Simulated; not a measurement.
# MoP: magnetic states

One table from this session's results is given with a row withheld; the runs are named, their logs left out.

Program: an electronic-structure code. Level of theory: DFT PBE, scalar-relativistic, plane waves, PAW. These are calculated values, not measurements.

## The starting structure

It takes space group F-43m (No. 216, cubic). The conventional cell has a = 5.242 Å, b = 5.242 Å, c = 5.242 Å, α = 90.00°, β = 90.00°, γ = 90.00°. Around Mo (site symmetry -43m) lie 4 P at 2.27 Å. P (site symmetry -43m) is surrounded by 4 Mo at 2.27 Å.

Coordinates:

```
CELL_PARAMETERS angstrom
0.00000 2.62088 2.62088
2.62088 0.00000 2.62088
2.62088 2.62088 0.00000
ATOMIC_POSITIONS crystal
Mo 0.00000 0.00000 0.00000
P 0.25000 0.25000 0.25000
```

This is a hypothetical structure, made by putting the elements on a prototype's sites.

The first run:

(A quick probe on a coarse mesh, which set the mesh and smearing, is not shown.)

input.yaml reads:

```yaml
crystal:
  lattice:
    - [0.0, 2.6208770385, 2.6208770385]
    - [2.6208770385, 0.0, 2.6208770385]
    - [2.6208770385, 2.6208770385, 0.0]
  atoms:
    - { symbol: Mo, position: [0.0, 0.0, 0.0], spin: 0.42 }
    - { symbol: P, position: [0.25, 0.25, 0.25] }
basis:
  ecutwfc: 420
kpoints:
  mp_grid: { grid: [6, 6, 6] }
hamiltonian:
  xc: pbe
scf:
  occupations: { method: gaussian, width: 0.1 }
output:
  forces: true
  stress: true
  eigenvalues: true
  populations: true
magnetization:
  spin_polarized: true
relax:
  adjacent_minimum: "off"
  f_tol: 0.05
  max_steps: 80
  cell: { stress_tol: 0.5 }
```

Command:

```sh
$ dft run input.yaml --threads 1 --pin off --max-ram 2560MiB --backend cpu --events-out ev --progress --plain --runs-dir out
```

Among the steps run: A loose first relaxation; Full relaxation; Start: no spin polarisation; Magnetic start: ferromagnetic; Start: large parallel starting moments; Start: antiferromagnetic, doubled cell, propagation vector (0, 0, 1/2); Start: antiferromagnetic, doubled cell, propagation vector (0, 1/2, 1/2); Start: small parallel starting moments.

One table of the session follows, with a row left open; its other results are not shown here.

It belongs to the step «The magnetic starts in order of energy». 

| start | energy above the lowest (meV/atom) | pressure (GPa) |
| --- | --- | --- |
| ferromagnetic | 0.00 | 0.0 |
| large parallel starting moments | 0.00 | 0.0 |
| small parallel starting moments | 0.00 | 0.0 |
| antiferromagnetic, doubled cell, propagation vector (0, 1/2, 1/2) | ? | ? |
| no spin | 16.2 | -1.2 |
| antiferromagnetic, doubled cell, propagation vector (0, 0, 1/2) | 16.2 | -1.2 |

Estimate the missing values for antiferromagnetic, doubled cell, propagation vector (0, 1/2, 1/2).

**Answer.** energy above the lowest (meV/atom): 12.3; pressure (GPa): -0.6. In the column «energy above the lowest (meV/atom)» it lies between small parallel starting moments (0.00) and no spin (16.2).

Limits of these values: Only these starts were tried, so a lower state is not ruled out. Warnings in the runs' records: seeded moment not kept.

Wall time of the runs, where recorded: PBE single point (7 runs, 2 to 4 atoms), 9.4 s to 3.3 min each; PBE cell relaxation (2 runs, 2 atoms), 24 to 92 s each. They ran on one thread of AMD EPYC (Zen 3). The times give a sense of scale, and aren't a controlled comparison. The hosts were shared with other jobs. The program was a development build.
